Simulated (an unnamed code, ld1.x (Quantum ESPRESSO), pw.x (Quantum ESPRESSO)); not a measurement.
## Si (Z = 14): does the TM potential hold in the solid?

Si (Z = 14), norm-conserving Troullier–Martins (Kleinman–Bylander form), made with ld1.x (Quantum ESPRESSO) 7.5 (LDA (PW92), scalar-relativistic). Core [Ne], reference 3s2 3p2. Waves: 3s (bound): rc 1.55 bohr; 3d channel at 0.15 Ry: rc 1.65 bohr; 3p (bound): rc 1.95 bohr. Local part: the p channel. Core correction: a·sin(br)/r model core, default radius (core density twice the valence density).

Crystal test: fcc Si in pw.x 7.5, no spin, 15³ k-points, Fermi–Dirac smearing 0.01 Ry, cutoffs 50/200 Ry. The reference is all-electron LAPW (unnamed code) with the same functional, mesh and smearing; V0 and B0 come from Birch–Murnaghan fits to the pressures at five volumes. Errors are pseudo minus all-electron; Δ is the rms difference of the E(V) curves that follow from these fits, minima aligned, over ±6 % about the mean V0. Mesh and smearing are coarse, so the numbers serve the comparison and aren't converged zero-temperature values; the lattice is a test structure that the element need not adopt.

```json
{"V (Å³/atom)": "13.158", "P all-electron (GPa)": "5.68", "P pseudo (GPa)": "5.72"}
{"V (Å³/atom)": "13.504", "P all-electron (GPa)": "2.89", "P pseudo (GPa)": "2.93"}
{"V (Å³/atom)": "13.850", "P all-electron (GPa)": "0.45", "P pseudo (GPa)": "0.48"}
{"V (Å³/atom)": "14.196", "P all-electron (GPa)": "-1.71", "P pseudo (GPa)": "-1.68"}
{"V (Å³/atom)": "14.543", "P all-electron (GPa)": "-3.61", "P pseudo (GPa)": "-3.58"}
```

All-electron: a0 = 3.818 Å (V0 = 13.92 Å³/atom), B0 = 90.0 GPa.

Pseudopotential: mean pressure error (GPa): +0.03; a0 (Å): 3.819; a0 error (%): +0.01; B0 error (%): +0.0; Δ (meV/atom): 0.1.

Problem. At the middle volume, how do free energy and pressure move when the wave cutoff is lowered (ecutrho kept at four times it)?

Solution.

| cutoff (Ry) | shift of F (meV/atom) | shift of P (GPa) |
| --- | --- | --- |
| 22 | +110.3 | -0.34 |
| 30 | +45.5 | -1.46 |
| 40 | +4.1 | -0.32 |

Input at the middle volume:

```
&control
  calculation='scf', prefix='x', pseudo_dir='./', outdir='./tmp', tstress=.true., disk_io='none'
/
&system
  ibrav=0, nat=1, ntyp=1, ecutwfc=50, ecutrho=200, nbnd=9,
  occupations='smearing', smearing='fd', degauss=0.01
/
&electrons
  conv_thr=1e-09, mixing_beta=0.4, electron_maxstep=70
/
ATOMIC_SPECIES
Si 1.0 Si.UPF
CELL_PARAMETERS angstrom
  0.00000000 1.90607474 1.90607474
  1.90607474 0.00000000 1.90607474
  1.90607474 1.90607474 0.00000000
ATOMIC_POSITIONS crystal
Si 0.0000 0.0000 0.0000
K_POINTS automatic
15 15 15 0 0 0
```

```bash
pw.x < Si.scf.in > Si.scf.out
```

Lines of the output:

```
Message from routine setup:
     using ibrav=0 with symmetry is DISCOURAGED, use correct ibrav instead
     lattice parameter (alat)  =       5.0939  a.u.
     unit-cell volume          =      93.4644 (a.u.)^3
     number of electrons       =         4.00
     number of Kohn-Sham states=            9
     kinetic-energy cutoff     =      50.0000  Ry
     charge density cutoff     =     200.0000  Ry
     scf convergence threshold =      1.0E-09
     Exchange-correlation= PW
     number of k points=   120  Fermi-Dirac smearing, width (Ry)=  0.0100
     iteration #  1     ecut=    50.00 Ry     beta= 0.40
     total energy              =      -9.66045143 Ry
     estimated scf accuracy    <       0.00420708 Ry
     iteration #  2     ecut=    50.00 Ry     beta= 0.40
     total energy              =      -9.65988380 Ry
     estimated scf accuracy    <       0.00123168 Ry
     iteration #  3     ecut=    50.00 Ry     beta= 0.40
     total energy              =      -9.65996356 Ry
     estimated scf accuracy    <       0.00000471 Ry
     iteration #  4     ecut=    50.00 Ry     beta= 0.40
     total energy              =      -9.65996519 Ry
     estimated scf accuracy    <       0.00000002 Ry
     iteration #  5     ecut=    50.00 Ry     beta= 0.40
     total energy              =      -9.65996520 Ry
     estimated scf accuracy    <          2.4E-09 Ry
     iteration #  6     ecut=    50.00 Ry     beta= 0.40
     the Fermi energy is    11.1409 ev
!    total energy              =      -9.65996520 Ry
     estimated scf accuracy    <          2.4E-11 Ry
     smearing contrib. (-TS)   =      -0.00196364 Ry
     The total energy is F=E-TS. E is the sum of the following terms:
     one-electron contribution =       4.91133974 Ry
     hartree contribution      =       0.02850833 Ry
     xc contribution           =      -4.41480909 Ry
     ewald contribution        =     -10.18304053 Ry
     convergence has been achieved in   6 iterations
          total   stress  (Ry/bohr**3)                   (kbar)     P=        4.79
     Message from routine punch:
     Nothing written, as per user request (disk_io='none')
```

The run at the middle volume (120 k-points, 6 iterations) took about 5.7 s on one core of a shared host (Neoverse-V2, 96 threads, 742 GiB, load 75).
